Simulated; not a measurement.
An input for a plane-wave PAW code:

```yaml
crystal:
  lattice:
    - [5.3421528249, 0.0, 0.0]
    - [-2.6710764124, 4.6264400572, 0.0]
    - [0.0, 0.0, 3.1025853102]
  atoms:
    - { symbol: Zr, position: [0.0, 0.0, 0.0] }
    - { symbol: Pb, position: [0.3333333333, 0.6666666667, 0.5644623693] }
    - { symbol: Pb, position: [0.6666666667, 0.3333333333, 0.5] }
basis:
  ecutwfc: 420
  ecutrho_ratio: 4
kpoints:
  mp_grid: { grid: [8, 8, 8] }
hamiltonian:
  xc: pbesol
scf:
  occupations: { method: gaussian, width: 0.05 }
output:
  forces: true
  stress: true
  eigenvalues: true
```

The structure was built from a prototype; whether the compound forms in it isn't claimed.

Question: Predict the main results.

Answer: Pressure 0.0 GPa, gap on the mesh zero (metallic), largest force component 0.107 eV/Å (PBEsol, scalar-relativistic).

What the program printed, in part:

```
Pseudopotentials: kind: paw
Pseudopotential: Zr, paw, valence charge 12, recommended cutoff 420 eV (normal), Zr.paw
Pseudopotential: Pb, paw, valence charge 14, recommended cutoff 420 eV (normal), Pb.paw
Crystal: 3 atoms, lattice volume = 76.681 Å³
Basis set: ecut = 420 eV, 1517 PW (Γ), exchange–correlation on 72×72×48 points (8 copies of the dense FFT grid, shifted against one another)
Bands: 24, of which v1, the nominal top of the filled ones, is band 20 counted from 1 (19 counted from 0)
Symmetry: 6 space group operations
Space group: P3m1 (ITA 156), of the structure as read, at distance tolerance 4.2e-5 Å
k-points: 65 of 512 (time reversal used)
Initial density: superposition of atomic densities (neutral atoms: chi_scale 0, normalization atom), corrected by the library's trained network
Initial wavefunctions: pseudopotential atomic-orbital guess
Functional: x = pbesol(κ = 0.804, μ = 0.12346), c = pbesol(β = 0.046)
```

SCF trace (energy estimate counted from the last row):
```
iteration   ΔE (eV)  density residual (eV)
        1  -8.9e-04                5.52e-3
        2  -3.1e-04                1.79e-3
        3  -1.4e-05                7.97e-5
        4  -1.0e-06                2.88e-6
        5     0.000                1.58e-7
        6     0.000                6.31e-9
```

```
SCF 1 converged in 6 iterations: F = -27638.127345 eV  dr2 = 6.31e-9
SCF converged after 6 iterations
Free energy (F): -27638.127345 eV
E sigma→0 (E₀):  -27638.126002 eV
Entropy (-TS):   -0.002687 eV (-0.896 meV/atom)
Fermi energy:    13.018042 eV
--- Forces (eV/Å), atoms counted from 1 ---
  atom   1  Zr     0.00000000     0.00000000     0.10672751
  atom   2  Pb     0.00000000     0.00000000    -0.00691660
  atom   3  Pb     0.00000000     0.00000000    -0.09981205
--- Stress (GPa, compression-positive) ---
       -0.014594       0.000000       0.000000
        0.000000      -0.014594       0.000000
        0.000000       0.000000       0.128282
  P = ⅓ Tr σ = 0.0330 GPa (0.330 kbar)
```

Total energies depend on the potentials used, so only differences within one code and one set of settings carry meaning.

Spin–orbit coupling, which matters for such heavy elements, is left out.

Timing: of two timed runs behind this (PBEsol single point; inputs of 3 atoms), the shorter took 5.1 s of wall time and the longer 8.7 s, on 4 threads (processor not recorded). The program was a development build.
